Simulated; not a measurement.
Method: DFT PBE, scalar-relativistic, plane waves, PAW. All cells share a 420 eV cutoff and Γ-centred k meshes spaced about 0.3 Å⁻¹ or finer (0.25 for metals, 2π included). No spin polarisation.

These are static total energies at zero pressure.

Compare these two cells of Al2Ga3Sb3, each relaxed at this level.

A.

```
CELL_PARAMETERS angstrom
5.71807 0.00000 0.00000
0.00000 5.71807 0.00000
0.00000 0.00000 5.71807
ATOMIC_POSITIONS crystal
Al 0.50000 0.50000 0.50000
Al 0.00000 0.00000 0.00000
Ga 0.00000 0.50000 0.50000
Ga 0.50000 0.00000 0.50000
Ga 0.50000 0.50000 0.00000
Sb 0.50000 0.00000 0.00000
Sb 0.00000 0.50000 0.00000
Sb 0.00000 0.00000 0.50000
```

B.

```
CELL_PARAMETERS angstrom
7.76637 0.00000 0.00000
-3.88319 6.72588 0.00000
0.00000 0.00000 3.50484
ATOMIC_POSITIONS crystal
Al 0.33333 0.66667 0.00000
Al 0.66667 0.33333 0.00000
Ga 0.78042 0.00000 0.00000
Ga 0.21958 0.21958 0.00000
Ga 0.00000 0.78042 0.00000
Sb 0.40372 0.00000 0.50000
Sb 0.59628 0.59628 0.50000
Sb 0.00000 0.40372 0.50000
```

Question: Which form is favoured at zero pressure, and by what margin per atom?

Answer: A is lower, by 12 meV/atom. A has space group Pm-3m (No. 221), 23.4 Å³/atom and no gap on its mesh; B has space group P-62m (No. 189), 22.9 Å³/atom and no gap. Counting Sb atoms around Al and Ga (those within 1.25 times the shortest such distance or 1.15 times the sum of covalent radii, 1.27 where that leaves under three; the shortest distance is added where it exceeds 1.18 times the sum of covalent radii; a slash parts the counts of unlike sites), A has Al 6/12 from 4.0 Å, Ga 4 and B has Al 6, Ga 6 from 3.2 Å. Even the lower one lies +0.11 eV/atom against the reference forms of the elements (uncorrected), so neither is stable at this level. Both come from trial cells of a structure search, whose lowest cell (P-4m2, 29.2 Å³/atom) lies 135 meV/atom below the lower of the two.

The k mesh leaves some 4 meV/atom of noise in the energy of each metallic cell. These runs have no spin–orbit coupling, which can matter for Sb. Cells relaxed within their symmetry can be saddle points. Some structure types and database cells were kept out of the candidates from the start, so a known form may be missing.

Time and hardware: 3 of the runs behind this (PBE cell relaxation; inputs of 8 atoms) took 53 s to 6.2 min of wall time each, on one thread of Arm Neoverse V2. Launch command: `dft run input.yaml --threads 1 --pin off --max-ram 2560MiB --backend cpu --events-out ev --progress --plain --runs-dir out`. The hosts were shared, so the times are rough. The program was a development build.
